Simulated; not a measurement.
Computed with an electronic-structure code, DFT PBE, scalar-relativistic, plane waves, PAW. Settings: cutoff 420 eV, Γ-centred meshes spaced at most about 0.3 Å⁻¹, and about 0.25 Å⁻¹ or finer for metals (2π included), Gaussian smearing. Collinear spin in cells that started with moments and kept them past the coarse steps, no spin elsewhere.

Temperature and zero-point effects are left out.

Two forms of Gd₃Si₂F were relaxed alike.

1. (site moments Gd 7.5 (×3) μB)

Space group P6/mmm (No. 191). a = 6.243 Å, b = 6.243 Å, c = 6.262 Å, α = 90.00°, β = 90.00°, γ = 120.00°
```
atom  site  symmetry       x       y       z
  Gd    3g       mmm  0.5000  0.0000  0.5000
  Si    2e       6mm  0.0000  0.0000  0.8169
   F    1b     6/mmm  0.0000  0.0000  0.5000
```

2. (site moments Gd 6.9 (×3) μB)

Space group P6/mmm (No. 191). a = 7.531 Å, b = 7.531 Å, c = 3.821 Å, α = 90.00°, β = 90.00°, γ = 120.00°
```
atom  site  symmetry       x       y       z
  Gd    3g       mmm  0.5000  0.0000  0.5000
  Si    2c      -6m2  0.3333  0.6667  0.0000
   F    1a     6/mmm  0.0000  0.0000  0.0000
```

Task: Which is lower in energy, and by how much?

Result: Cell 2 is lower, by 1.04 eV/atom. Cell 1 has space group P6/mmm (No. 191), 35.2 Å³/atom and no gap on its mesh; cell 2 has space group P6/mmm (No. 191), 31.3 Å³/atom and no gap. The shortest distance is 1.98 Å (Si–F) in cell 1 and 2.89 Å (Gd–Si) in cell 2. Cell 1 holds Si–Si pairs (shortest 2.29 Å); in cell 2 the shortest Si–Si distance is 3.82 Å. The denser one is the lower, and pressure would at first widen the difference. In cell 1, around Gd lie 2 F at 3.12 Å, 4 Gd at 3.12 Å and 4 Si at 3.70 Å; Si has 1 F at 1.98 Å, 1 Si at 2.29 Å and 6 Gd at 3.70 Å; F has 2 Si at 1.98 Å and 6 Gd at 3.12 Å. In cell 2, Gd has 4 Si at 2.89 Å, 6 Gd at 3.77–3.82 Å and 4 F at 4.22 Å; Si has 6 Gd at 2.89 Å, 2 Si at 3.82 Å, 3 F at 4.35 Å and 3 Si at 4.35 Å; around F lie 2 F at 3.82 Å, 12 Gd at 4.22 Å and 6 Si at 4.35 Å (long contacts). Both come from invented guesses.

The 4f shell of Gd is treated without a Hubbard U, which places its levels poorly. The magnetic state reached may not be the lowest. Cells relaxed within their symmetry can be saddle points. Some structure types and database cells were kept out of the candidates from the start, so a known form may be missing.

Of two of the runs behind this (PBE cell relaxation; inputs of 6 atoms), the shorter took 2.8 min of wall time and the longer 3.9 min, on one thread of Intel Xeon 6975P-C (Granite Rapids). Launch command: `dft run input.yaml --threads 1 --pin off --max-ram 2560MiB --backend cpu --events-out ev --progress --plain --runs-dir out`. The hosts were shared with other jobs. The program was a development build.
